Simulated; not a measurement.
## H started in the widest void in cubic perovskite BaTiO3, 41 atoms, charge +1

All numbers come from an electronic-structure code (PAW, plane waves, no spin–orbit coupling) at the single k point (¼, ¼, ¼) without its symmetry partners. The atoms were relaxed with PBEsol in a fixed cell; other functionals are single points on those atoms unless said otherwise. The valence top and gap of the host come from its small cell on a dense mesh, with the band extrema sought between the mesh points, lined up by the mean potential, PBEsol gap 1.81 eV, r²SCAN gap 2.22 eV. The charge correction uses an assumed dielectric constant of 300.

Cell: a = 7.940 Å, b = 7.940 Å, c = 7.940 Å, α = 90.00°, β = 90.00°, γ = 90.00°.

Nearest atoms after relaxation, from the placed atom (for vacancies from the middle of the vacant sites): O at 0.99 Å, O at 1.87 Å, Ti at 2.14 Å, Ba at 2.37 Å, Ba at 2.40 Å, O at 2.42 Å, Ti at 2.56 Å, O at 2.78 Å.

Chemical potentials μ are those of reference phases of the elements at zero temperature by the same functional (the usual solids, diamond for C, grey Sn, and the molecules H2, N2, O2, F2, Cl2, Br2 and S8).

| functional | E(defect) − E(host) − Σ nμ + q·E_VBM (eV) | monopole (eV) | alignment (eV) | formation energy at E_F = VBM (eV) | moment (μB) | wall time, shared host |
| --- | --- | --- | --- | --- | --- | --- |
| PBEsol | -1.33 | 0.01 | -0.04 | -1.36 | 0 (no spin) | 110 s on 8 threads of EPYC 7R13 (relaxation) |
| r²SCAN | -1.34 | 0.01 | -0.04 | -1.37 | 0 (no spin) | 21 s on 8 threads of EPYC 7R13 |

Task: How does the monopole term follow by hand for this cubic cell?

Result: q²·α·e²/(4πε₀)/(2εL) with the Madelung constant α = 2.837 and e²/4πε₀ = 14.40 eV·Å: 1 × 2.837 × 14.40 / (2 × 300 × 7.940) = 0.01 eV.

r²SCAN one-electron levels near the gap (the ten most localised at most), from the host's valence top, not corrected for the charge's images:

```
level (eV)  spin  filling  atoms sharing it  element of the atom with most weight
     -0.25  both     2.00              15.3                                spread
     -0.20  both     2.00              21.3                                spread
     -0.15  both     2.00              15.8                                spread
     -0.14  both     2.00              16.0                                spread
```

All elements are taken at their own reference at once; growth conditions shift these energies, within the limits that competing phases set.

The ideal cubic host may itself distort, and that gain is in these energies.

One k point and a cell of this size can leave errors of several tenths of an eV in such numbers.
